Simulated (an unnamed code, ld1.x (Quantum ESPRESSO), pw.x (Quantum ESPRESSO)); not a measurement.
**B (Z = 5): does the TM potential hold in the solid?**

- Element: B (Z = 5)
- Generator: ld1.x (Quantum ESPRESSO) 7.5
- Type: norm-conserving Troullier–Martins (Kleinman–Bylander form)
- Functional: LDA (PW92)
- Relativity: scalar-relativistic
- Frozen core: [He]
- Valence charge: 3
- Reference configuration: 2s2 2p0.5 (charge +0.5)
- Partial waves: 2p (bound): rc 2.90 bohr; 2s (bound): rc 1.20 bohr
- Local potential: the s channel
- Core correction: a·sin(br)/r model core inside 0.85 bohr

Atomic tests: cutoffs needed: 21 Ry and 55 Ry (the cutoffs (Ry, on a coarse ladder) from which the occupation-weighted sum of valence levels, in a spherical-Bessel basis at the reference potential, stays within 10 and 1 mRy of its value at 400 Ry); ghost test: no extra level below or beside the all-electron valence levels (p, s, d, f tested) (spherical-Bessel basis up to 400 Ry, 20 bohr box); largest excitation error: +137 meV (all-electron minus pseudo) for 2s1 2p0, out of 7 test configurations.

Crystal test: sc B in pw.x 7.5, no spin, 17³ k-points, Fermi–Dirac smearing 0.01 Ry, cutoffs 70/280 Ry. The reference is all-electron LAPW (unnamed code) with the same functional, mesh and smearing; V0 and B0 come from Birch–Murnaghan fits to the pressures at five volumes. Errors are pseudo minus all-electron; Δ is the rms difference of the E(V) curves that follow from these fits, minima aligned, over ±6 % about the mean V0. Mesh and smearing are coarse, so the numbers serve the comparison and aren't converged zero-temperature values; the lattice is a test structure that the element need not adopt.

All-electron: a0 = 1.865 Å (V0 = 6.49 Å³/atom), B0 = 249.7 GPa.

Question: How far does the potential miss the all-electron equation of state?

Answer: mean pressure error (GPa): -15.15. The pressure does not cross zero within the volumes sampled, so no fit is given. The largest radius (2.90 bohr) exceeds half the bond length (1.77 bohr), so the spheres overlap, which is one possible source of error among others. This is a poor potential for the solid.

```csv
V (Å³/atom),P all-electron (GPa),P pseudo (GPa)
6.193,12.68,-6.33
6.356,5.37,-11.46
6.519,-1.14,-16.06
6.682,-6.94,-20.18
6.845,-12.11,-23.87
```

Question: At the middle volume, how do free energy and pressure move when the wave cutoff is lowered (ecutrho kept at four times it)?

Answer:

| cutoff (Ry) | shift of F (meV/atom) | shift of P (GPa) |
| --- | --- | --- |
| 32 | +21.4 | +0.21 |
| 42 | +17.7 | -0.27 |
| 56 | +5.9 | -0.44 |

Input at the middle volume:

```
&control
  calculation='scf', prefix='x', pseudo_dir='./', outdir='./tmp', tstress=.true., disk_io='none'
/
&system
  ibrav=0, nat=1, ntyp=1, ecutwfc=70, ecutrho=280, nbnd=8,
  occupations='smearing', smearing='fd', degauss=0.01
/
&electrons
  conv_thr=1e-09, mixing_beta=0.4, electron_maxstep=70
/
ATOMIC_SPECIES
B 1.0 B.UPF
CELL_PARAMETERS angstrom
  1.86807221 0.00000000 0.00000000
  0.00000000 1.86807221 0.00000000
  0.00000000 0.00000000 1.86807221
ATOMIC_POSITIONS crystal
B 0.0000 0.0000 0.0000
K_POINTS automatic
17 17 17 0 0 0
```

```bash
pw.x < B.scf.in > B.scf.out
```

Lines of the output:

```
Message from routine setup:
     using ibrav=0 with symmetry is DISCOURAGED, use correct ibrav instead
     lattice parameter (alat)  =       3.5301  a.u.
     unit-cell volume          =      43.9924 (a.u.)^3
     number of electrons       =         3.00
     number of Kohn-Sham states=            8
     kinetic-energy cutoff     =      70.0000  Ry
     charge density cutoff     =     280.0000  Ry
     scf convergence threshold =      1.0E-09
     Exchange-correlation= PW
     number of k points=   165  Fermi-Dirac smearing, width (Ry)=  0.0100
     iteration #  1     ecut=    70.00 Ry     beta= 0.40
     total energy              =      -5.83563832 Ry
     estimated scf accuracy    <       0.00201111 Ry
     iteration #  2     ecut=    70.00 Ry     beta= 0.40
     total energy              =      -5.83559154 Ry
     estimated scf accuracy    <       0.00071527 Ry
     iteration #  3     ecut=    70.00 Ry     beta= 0.40
     total energy              =      -5.83559948 Ry
     estimated scf accuracy    <       0.00000207 Ry
     iteration #  4     ecut=    70.00 Ry     beta= 0.40
     total energy              =      -5.83559957 Ry
     estimated scf accuracy    <          1.4E-09 Ry
     iteration #  5     ecut=    70.00 Ry     beta= 0.40
     the Fermi energy is    10.3845 ev
!    total energy              =      -5.83559957 Ry
     estimated scf accuracy    <          2.2E-11 Ry
     smearing contrib. (-TS)   =      -0.00140792 Ry
     The total energy is F=E-TS. E is the sum of the following terms:
     one-electron contribution =       3.76023239 Ry
     hartree contribution      =       0.06628623 Ry
     xc contribution           =      -2.42710419 Ry
     ewald contribution        =      -7.23360608 Ry
     convergence has been achieved in   5 iterations
          total   stress  (Ry/bohr**3)                   (kbar)     P=     -160.57
     Message from routine punch:
     Nothing written, as per user request (disk_io='none')
```

The run at the middle volume (165 k-points, 5 iterations) took about 2.5 s on one core of a shared host (Neoverse-V1, 32 threads, 247 GiB, load 8).
